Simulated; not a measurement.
# CuO, rocksalt type: from the start to rest

Wanted: the geometry at rest of CuO, rocksalt type (a structure type of another compound, with these elements put in), relaxing cell and atoms, and its electronic structure there.

Computed, not measured: unnamed code, DFT, r2SCAN, collinear spin, plane waves, PAW.

## 1. The system as given

The structure is cubic, space group Fm-3m (No. 225). The conventional cell has a = 4.289 Å, b = 4.289 Å, c = 4.289 Å, α = 90.00°, β = 90.00°, γ = 90.00°. Cu (site symmetry m-3m) has 6 O at 2.14 Å as nearest neighbours. O (site symmetry m-3m) is surrounded by 6 Cu at 2.14 Å.

As a file:

```xyz
4
Lattice="4.2892 2.1446 2.1446 2.1446 4.2892 2.1446 2.1446 2.1446 4.2892" Properties=species:S:1:pos:R:3 pbc="T T T"
Cu    0.0000    0.0000    0.0000
Cu    4.2892    4.2892    4.2892
O     2.1446    2.1446    2.1446
O     6.4338    6.4338    6.4338
```

The first density is read from a saved solution for the starting cell.

## 2. Relaxing

input.yaml

```yaml
crystal:
  lattice:
    - [4.28922656, 2.14461328, 2.14461328]
    - [2.14461328, 4.28922656, 2.14461328]
    - [2.14461328, 2.14461328, 4.28922656]
  atoms:
    - { symbol: Cu, position: [0.0, 0.0, 0.0], spin: 1.0 }
    - { symbol: Cu, position: [0.5, 0.5, 0.5], spin: 1.0 }
    - { symbol: O, position: [0.25, 0.25, 0.25] }
    - { symbol: O, position: [0.75, 0.75, 0.75] }
kpoints:
  mp_grid: { grid: [7, 7, 7], shift: [0, 0, 0] }
magnetization:
  spin_polarized: true
scf:
  occupations: { method: fermi_dirac, width: 0.0269 }
  lower_state_search: "off"
hamiltonian:
  pseudopotentials: { kind: paw }
  xc: r2scan
basis:
  ecutwfc: 500
  fft_grid_basis: typed
relax:
  max_steps: 80
  cell: { p_target: 0.0 }
output:
  forces: true
  stress: true
  eigenvalues: true
  bader: true
  populations: true
  elf: true
  write_potential: true
  volumetric_format: npy
  dos:
    e_range: [-12, 8]
    de: 0.05
    projected: { site_lists: { Cu: [Cu], O: [O] } }
checkpoint:
  read: saved_state
```

Launch:

```sh
$ dft run input.yaml --threads 2 --pin off --max-ram 4096MiB --backend cpu --events-out ev --progress --plain --runs-dir out
```

Log:

```text
Warning: RAYON_NUM_THREADS=2 ignored (pool sized by the plan → 2); use --threads N
Engine: dft, x86_64-unknown-linux-gnu
Pseudopotentials: kind: paw
Pseudopotential: Cu, paw, valence charge 19, recommended cutoff 500 eV (meta_gga), Cu.paw
Pseudopotential: O, paw, valence charge 6, recommended cutoff 500 eV (meta_gga), O.paw
Functional definition: r2SCAN
  parameter k0 = 0.174
  parameter k1 = 0.065
  parameter a1 = 4.9479
  exchange = r2scan_x(k0 = k0, k1 = k1, a1 = a1)
  correlation = r2scan_c
Crystal: 4 atoms, lattice volume = 39.455 Å³
Basis set: ecut = 500 eV, 1033 PW (Γ), exchange–correlation on 160×160×160 points (64 copies of the dense FFT grid, shifted against one another)
Bands: 32, of which v1, the nominal top of the filled ones, is band 25 counted from 1 (24 counted from 0)
Symmetry: 24 space group operations
Space group: Fm-3m (ITA 225), of the structure as read, at distance tolerance 3.4e-5 Å
Magnetic group: BNS 225.116 (UNI 1618), of the structure as read, at distance tolerance 3.4e-5 Å
k-points: 44 of 343
Non-local potential: Cu, projectors of the file, l = 0: 3, l = 1: 2, l = 2: 3, l = 3: 1
Non-local potential: O, projectors of the file, l = 0: 2, l = 1: 2, l = 2: 1
PAW form: soft (Blöchl's): semilocal exchange-correlation on the pseudo side does not see the compensation charge
PAW frozen core: Cu, regenerated for the run's functional (the file was generated under x = pbe(κ = 0.804, μ = 0.2195149727645171), c = pbe(β = 0.06672455060314922))
PAW frozen core: O, regenerated for the run's functional (the file was generated under x = pbe(κ = 0.804, μ = 0.2195149727645171), c = pbe(β = 0.06672455060314922))
PAW one-centre angular grid: Cu, 590 points (default); XC on 160 Gauss nodes
PAW one-centre angular grid: O, 302 points (default); XC on 160 Gauss nodes
Initial density: read from a saved state, or passed on in memory by an earlier SCF of this step, an earlier step, the calling program or the single point that the run made first
Starting moments: Σ|m| = 2 μB on 2 of 4 sites; this step starts from the density that it was given
Initial wavefunctions: pseudopotential atomic-orbital guess
Functional: x = r2scan, c = r2scan; τ floored in thin density (d = 2e-4 eV/Å³)
iter 1 solved again at ethr=7.27e-6 eV; its pass at ethr=3.10e-3 eV (dr2=3.63e-3 eV) is discarded
SCF iter   1: F=-14396.706455 eV  HF=-14396.546503 eV  |F-HF|=1.60e-1  |Δ(HF+E_count)|=         —  Δρ=7.65e-3 (↑6.39e-3 ↓7.65e-3)  dr2=3.62e-3  dr2_τ=6.89e-4  dr2_m=3.79e-3  M=1.999 μB ∫|m|=2.133 μB  β_m=1.00  ethr=7.27e-6  ⟨swp⟩=2.1  Hψ=16058  notcnv=0
preconditioner: auto → Kerker (q_TF=auto, 2.838 Å⁻¹)  [metal: Δε(μ)=0.059 eV  Ē_g=13.797 eV  σ=0.027 eV  W_gap=0.42  n_scr=16 (ndim 8)  ℏωp=34.5 eV  f_vac=0.007  D(μ)=0.90/eV (n_scr^D=2)]
spin=Collinear: Kerker preconditioning applied to the charge; magnetization (m = ρ↑ − ρ↓) channel mixes plain (no charge-response kernel on spin).
SCF iter   2: F=-14396.710412 eV  HF=-14396.689335 eV  |F-HF|=2.11e-2  |Δ(HF+E_count)|=   1.43e-1  Δρ=4.57e-3 (↑4.57e-3 ↓4.55e-3)  dr2=2.02e-3  dr2_τ=7.53e-4  dr2_m=1.28e-5  M=1.999 μB ∫|m|=2.126 μB  β_m=1.00  ethr=7.24e-6  ⟨swp⟩=2.5  Hψ=6083  notcnv=0  κ⁻¹=1.0e0(r=1)
SCF iter   3: F=-14396.711054 eV  HF=-14396.710445 eV  |F-HF|=6.09e-4  |Δ(HF+E_count)|=   2.11e-2  Δρ=1.06e-3 (↑8.69e-4 ↓1.06e-3)  dr2=2.26e-4  dr2_τ=3.22e-5  dr2_m=2.75e-5  M=1.999 μB ∫|m|=2.123 μB  β_m=0.30  ethr=4.05e-6  ⟨swp⟩=2.0  Hψ=5984  notcnv=0  κ⁻¹=1.2e-1(r=2)
SCF iter   4: F=-14396.711212 eV  HF=-14396.711250 eV  |F-HF|=3.74e-5  |Δ(HF+E_count)|=   8.05e-4  Δρ=4.12e-4 (↑1.39e-4 ↓4.12e-4)  dr2=5.91e-5  dr2_τ=9.98e-7  dr2_m=8.96e-6  M=1.999 μB ∫|m|=2.123 μB  β_m=0.30  ethr=4.53e-7  ⟨swp⟩=2.0  Hψ=5966  notcnv=0  κ⁻¹=3.5e-3(r=3)
SCF iter   5: F=-14396.711261 eV  HF=-14396.711258 eV  |F-HF|=2.98e-6  |Δ(HF+E_count)|=   8.48e-6  Δρ=8.05e-5 (↑8.05e-5 ↓6.56e-5)  dr2=1.98e-6  dr2_τ=4.02e-7  dr2_m=6.05e-7  M=1.999 μB ∫|m|=2.124 μB  β_m=0.30  ethr=1.18e-7  ⟨swp⟩=2.0  Hψ=3967  notcnv=0  κ⁻¹=7.9e-5(r=4)
SCF iter   6: F=-14396.711259 eV  HF=-14396.711263 eV  |F-HF|=4.13e-6  |Δ(HF+E_count)|=   4.74e-6  Δρ=1.51e-4 (↑3.90e-5 ↓1.51e-4)  dr2=6.57e-6  dr2_τ=9.61e-8  dr2_m=1.60e-6  M=1.999 μB ∫|m|=2.123 μB  β_m=1.20  ethr=3.95e-9  ⟨swp⟩=2.0  Hψ=5028  notcnv=0
Mixer restart at iter 6: flushing history
spin-set hold released at iteration 6 (site moments contracting): the magnetisation degrees of freedom join the quasi-Newton model from the next iteration; the mixer history was flushed
SCF iter   7: F=-14396.711264 eV  HF=-14396.711262 eV  |F-HF|=1.16e-6  |Δ(HF+E_count)|=   5.22e-7  Δρ=5.02e-5 (↑5.02e-5 ↓2.66e-5)  dr2=8.09e-7  dr2_τ=3.35e-8  dr2_m=1.81e-7  M=1.999 μB ∫|m|=2.124 μB  β_m=1.20  ethr=3.95e-9  ⟨swp⟩=2.0  Hψ=4861  notcnv=0  κ⁻¹=1.0e0(r=1)
SCF iter   8: F=-14396.711264 eV  HF=-14396.711263 eV  |F-HF|=2.81e-7  |Δ(HF+E_count)|=   1.04e-6  Δρ=2.52e-5 (↑2.08e-5 ↓2.52e-5)  dr2=3.89e-7  dr2_τ=9.39e-9  dr2_m=6.79e-9  M=1.999 μB ∫|m|=2.124 μB  β_m=1.20  ethr=1.62e-9  ⟨swp⟩=1.5  Hψ=2904  notcnv=0  κ⁻¹=5.8e-2(r=2)
SCF iter   9: F=-14396.711264 eV  HF=-14396.711264 eV  |F-HF|=6.35e-8  |Δ(HF+E_count)|=   2.51e-7  Δρ=1.63e-5 (↑1.30e-5 ↓1.63e-5)  dr2=1.99e-7  dr2_τ=3.20e-9  dr2_m=3.62e-9  M=1.999 μB ∫|m|=2.124 μB  β_m=1.20  ethr=7.77e-10  ⟨swp⟩=1.0  Hψ=2816  notcnv=0  κ⁻¹=3.6e-3(r=3)
SCF iter  10: F=-14396.711264 eV  HF=-14396.711264 eV  |F-HF|=4.76e-8  |Δ(HF+E_count)|=   4.77e-8  Δρ=6.62e-6 (↑5.83e-6 ↓6.62e-6)  dr2=1.62e-8  dr2_τ=7.17e-10  dr2_m=3.10e-10  M=1.999 μB ∫|m|=2.124 μB  ethr=2.00e-10  ⟨swp⟩=5.1  Hψ=15387  notcnv=0
SCF 1 converged in 10 iterations: F = -14396.711264 eV  dr2 = 1.62e-8
relax step   1: F+E_penalty+E_count = -14396.71126378 eV  Δ(F+E_penalty+E_count) = +0.000e0 eV  max|allowed force component| = 5.518e-28 eV/Å  Δτ_max = 0.0000 Å  P = -10.413 GPa  Ω = 39.455 Å³  (10 SCF iters, dr2 threshold 1.00e-7 eV, accepted)
Crystal: 4 atoms, lattice volume = 38.152 Å³
Basis set: ecut = 500 eV, 1007 PW (Γ), exchange–correlation on 160×160×160 points (64 copies of the dense FFT grid, shifted against one another)
Initial density: handed on by an earlier stage of this run
Initial wavefunctions: those handed on with the density
iter 1 solved again at ethr=5.74e-6 eV; its pass at ethr=3.10e-3 eV (dr2=2.87e-3 eV) is discarded
SCF iter   1: F=-14396.773122 eV  HF=-14396.738532 eV  |F-HF|=3.46e-2  |Δ(HF+E_count)|=         —  Δρ=2.39e-3 (↑1.46e-3 ↓2.39e-3)  dr2=2.87e-3  dr2_τ=9.23e-3  dr2_m=1.78e-4  M=1.994 μB ∫|m|=2.110 μB  β_m=1.20  ethr=5.74e-6  ⟨swp⟩=1.6  Hψ=13311  notcnv=0
preconditioner: auto → Kerker (q_TF=auto, 2.854 Å⁻¹)  [metal: Δε(μ)=0.010 eV  Ē_g=14.100 eV  σ=0.027 eV  W_gap=0.09  n_scr=16 (ndim 8)  ℏωp=35.1 eV  f_vac=0.000  D(μ)=1.04/eV (n_scr^D=2)]
spin=Collinear: Kerker preconditioning applied to the charge; magnetization (m = ρ↑ − ρ↓) channel mixes plain (no charge-response kernel on spin).
SCF iter   2: F=-14396.774296 eV  HF=-14396.775976 eV  |F-HF|=1.68e-3  |Δ(HF+E_count)|=   3.74e-2  Δρ=1.36e-3 (↑1.36e-3 ↓1.22e-3)  dr2=2.40e-3  dr2_τ=1.64e-5  dr2_m=3.71e-6  M=1.995 μB ∫|m|=2.112 μB  β_m=1.20  ethr=5.74e-6  ⟨swp⟩=2.0  Hψ=5984  notcnv=0  κ⁻¹=1.0e0(r=1)
SCF iter   3: F=-14396.775238 eV  HF=-14396.775692 eV  |F-HF|=4.54e-4  |Δ(HF+E_count)|=   2.84e-4  Δρ=8.02e-4 (↑8.02e-4 ↓6.66e-4)  dr2=7.98e-4  dr2_τ=6.90e-6  dr2_m=8.58e-6  M=1.995 μB ∫|m|=2.111 μB  β_m=1.20  ethr=4.81e-6  ⟨swp⟩=1.0  Hψ=3168  notcnv=0  κ⁻¹=4.7e-2(r=2)
SCF iter   4: F=-14396.775664 eV  HF=-14396.775639 eV  |F-HF|=2.54e-5  |Δ(HF+E_count)|=   5.28e-5  Δρ=2.89e-4 (↑2.89e-4 ↓2.71e-4)  dr2=6.80e-5  dr2_τ=1.79e-6  dr2_m=1.23e-6  M=1.994 μB ∫|m|=2.111 μB  β_m=1.20  ethr=1.60e-6  ⟨swp⟩=2.0  Hψ=4560  notcnv=0  κ⁻¹=3.2e-3(r=3)
SCF iter   5: F=-14396.775670 eV  HF=-14396.775655 eV  |F-HF|=1.45e-5  |Δ(HF+E_count)|=   1.63e-5  Δρ=2.21e-4 (↑2.04e-4 ↓2.21e-4)  dr2=3.59e-5  dr2_τ=1.03e-6  dr2_m=2.64e-7  M=1.994 μB ∫|m|=2.110 μB  β_m=1.20  ethr=1.36e-7  ⟨swp⟩=1.2  Hψ=3087  notcnv=0  κ⁻¹=5.5e-4(r=4)
SCF iter   6: F=-14396.775670 eV  HF=-14396.775674 eV  |F-HF|=3.75e-6  |Δ(HF+E_count)|=   1.88e-5  Δρ=8.39e-5 (↑7.72e-5 ↓8.39e-5)  dr2=7.73e-6  dr2_τ=5.80e-8  dr2_m=1.15e-8  M=1.994 μB ∫|m|=2.110 μB  β_m=1.20  ethr=7.18e-8  ⟨swp⟩=2.0  Hψ=4218  notcnv=0  κ⁻¹=1.5e-4(r=5)
SCF iter   7: F=-14396.775670 eV  HF=-14396.775673 eV  |F-HF|=2.21e-6  |Δ(HF+E_count)|=   1.58e-6  Δρ=5.79e-5 (↑5.66e-5 ↓5.79e-5)  dr2=3.62e-6  dr2_τ=2.14e-8  dr2_m=5.01e-10  M=1.994 μB ∫|m|=2.110 μB  β_m=1.20  ethr=1.55e-8  ⟨swp⟩=1.0  Hψ=2816  notcnv=0  κ⁻¹=1.9e-5(r=6)
SCF iter   8: F=-14396.775672 eV  HF=-14396.775672 eV  |F-HF|=4.50e-7  |Δ(HF+E_count)|=   8.09e-7  Δρ=5.13e-5 (↑2.28e-5 ↓5.13e-5)  dr2=8.75e-7  dr2_τ=9.66e-9  dr2_m=9.21e-8  M=1.994 μB ∫|m|=2.110 μB  β_m=1.20  ethr=7.24e-9  ⟨swp⟩=2.0  Hψ=4593  notcnv=0  κ⁻¹=1.6e-6(r=7)
SCF iter   9: F=-14396.775672 eV  HF=-14396.775672 eV  |F-HF|=4.72e-7  |Δ(HF+E_count)|=   7.96e-8  Δρ=2.02e-5 (↑1.44e-5 ↓2.02e-5)  dr2=1.44e-7  dr2_τ=2.38e-9  dr2_m=6.41e-9  M=1.994 μB ∫|m|=2.110 μB  β_m=1.20  ethr=8.00e-10  ⟨swp⟩=7.8  Hψ=15855  notcnv=0  κ⁻¹=8.4e-7(r=8)
SCF iter  10: F=-14396.775672 eV  HF=-14396.775672 eV  |F-HF|=9.84e-9  |Δ(HF+E_count)|=   5.74e-7  Δρ=1.54e-5 (↑6.99e-6 ↓1.54e-5)  dr2=1.00e-7  dr2_τ=5.85e-10  dr2_m=7.66e-9  M=1.994 μB ∫|m|=2.110 μB  ethr=2.88e-10  ⟨swp⟩=8.1  Hψ=16292  notcnv=0
SCF 2 converged in 10 iterations: F = -14396.775672 eV  dr2 = 1.00e-7
relax step   2: F+E_penalty+E_count = -14396.77567238 eV  Δ(F+E_penalty+E_count) = -6.441e-2 eV  max|allowed force component| = 1.052e-28 eV/Å  Δτ_max = 0.0000 Å  P = -4.895 GPa  Ω = 38.152 Å³  energy of the carried Pulay correction = +1.337e-3 eV  (10 SCF iters, dr2 threshold 4.00e-7 eV, accepted)
Crystal: 4 atoms, lattice volume = 37.065 Å³
Basis set: ecut = 500 eV, 923 PW (Γ), exchange–correlation on 160×160×160 points (64 copies of the dense FFT grid, shifted against one another)
iter 1 solved again at ethr=4.31e-6 eV; its pass at ethr=3.10e-3 eV (dr2=2.15e-3 eV) is discarded
SCF iter   1: F=-14396.790071 eV  HF=-14396.764385 eV  |F-HF|=2.57e-2  |Δ(HF+E_count)|=         —  Δρ=1.88e-3 (↑1.45e-3 ↓1.88e-3)  dr2=2.15e-3  dr2_τ=6.95e-3  dr2_m=9.19e-5  M=1.983 μB ∫|m|=2.093 μB  β_m=1.20  ethr=4.31e-6  ⟨swp⟩=1.5  Hψ=13334  notcnv=0
preconditioner: auto → Kerker (q_TF=auto, 2.868 Å⁻¹)  [metal: Δε(μ)=0.081 eV  Ē_g=14.373 eV  σ=0.027 eV  W_gap=0.49  n_scr=16 (ndim 8)  ℏωp=35.6 eV  f_vac=0.000  D(μ)=1.19/eV (n_scr^D=2)]
spin=Collinear: Kerker preconditioning applied to the charge; magnetization (m = ρ↑ − ρ↓) channel mixes plain (no charge-response kernel on spin).
SCF iter   2: F=-14396.790837 eV  HF=-14396.792246 eV  |F-HF|=1.41e-3  |Δ(HF+E_count)|=   2.79e-2  Δρ=1.22e-3 (↑1.22e-3 ↓1.12e-3)  dr2=1.89e-3  dr2_τ=1.26e-5  dr2_m=2.74e-6  M=1.985 μB ∫|m|=2.095 μB  β_m=1.20  ethr=4.30e-6  ⟨swp⟩=2.0  Hψ=5984  notcnv=0  κ⁻¹=1.0e0(r=1)
SCF iter   3: F=-14396.791574 eV  HF=-14396.791975 eV  |F-HF|=4.00e-4  |Δ(HF+E_count)|=   2.71e-4  Δρ=7.28e-4 (↑7.28e-4 ↓6.30e-4)  dr2=6.40e-4  dr2_τ=5.30e-6  dr2_m=1.04e-5  M=1.983 μB ∫|m|=2.093 μB  β_m=1.20  ethr=3.77e-6  ⟨swp⟩=1.0  Hψ=3168  notcnv=0  κ⁻¹=5.0e-2(r=2)
SCF iter   4: F=-14396.791918 eV  HF=-14396.791882 eV  |F-HF|=3.64e-5  |Δ(HF+E_count)|=   9.31e-5  Δρ=2.64e-4 (↑2.64e-4 ↓2.38e-4)  dr2=5.64e-5  dr2_τ=1.34e-6  dr2_m=1.14e-6  M=1.981 μB ∫|m|=2.090 μB  β_m=1.20  ethr=1.28e-6  ⟨swp⟩=2.0  Hψ=4533  notcnv=0  κ⁻¹=5.7e-3(r=3)
SCF iter   5: F=-14396.791924 eV  HF=-14396.791905 eV  |F-HF|=1.91e-5  |Δ(HF+E_count)|=   2.33e-5  Δρ=2.09e-4 (↑1.86e-4 ↓2.09e-4)  dr2=3.09e-5  dr2_τ=8.04e-7  dr2_m=4.87e-7  M=1.981 μB ∫|m|=2.090 μB  β_m=1.20  ethr=1.13e-7  ⟨swp⟩=1.2  Hψ=3121  notcnv=0  κ⁻¹=5.1e-4(r=4)
SCF iter   6: F=-14396.791926 eV  HF=-14396.791928 eV  |F-HF|=2.59e-6  |Δ(HF+E_count)|=   2.35e-5  Δρ=8.69e-5 (↑6.62e-5 ↓8.69e-5)  dr2=7.25e-6  dr2_τ=4.62e-8  dr2_m=6.02e-8  M=1.979 μB ∫|m|=2.088 μB  β_m=1.20  ethr=6.18e-8  ⟨swp⟩=2.0  Hψ=4664  notcnv=0  κ⁻¹=1.4e-4(r=5)
SCF iter   7: F=-14396.791926 eV  HF=-14396.791928 eV  |F-HF|=1.75e-6  |Δ(HF+E_count)|=   8.02e-7  Δρ=5.62e-5 (↑5.24e-5 ↓5.62e-5)  dr2=3.27e-6  dr2_τ=2.02e-8  dr2_m=2.19e-9  M=1.979 μB ∫|m|=2.088 μB  β_m=1.20  ethr=1.45e-8  ⟨swp⟩=1.0  Hψ=2816  notcnv=0  κ⁻¹=2.4e-5(r=6)
SCF iter   8: F=-14396.791928 eV  HF=-14396.791927 eV  |F-HF|=3.32e-7  |Δ(HF+E_count)|=   2.71e-7  Δρ=5.56e-5 (↑2.31e-5 ↓5.56e-5)  dr2=9.83e-7  dr2_τ=8.74e-9  dr2_m=1.10e-7  M=1.979 μB ∫|m|=2.087 μB  β_m=1.20  ethr=6.54e-9  ⟨swp⟩=2.0  Hψ=4659  notcnv=0  κ⁻¹=1.5e-6(r=7)
```

(Part 1 of 2 ends here.)

Timing: the run behind this (4 atoms in its input) took 43 s of wall time on 2 threads of Intel Xeon 6975P-C (Granite Rapids), with a peak memory of 0.79 GiB. The host was shared, and the program was a development build.
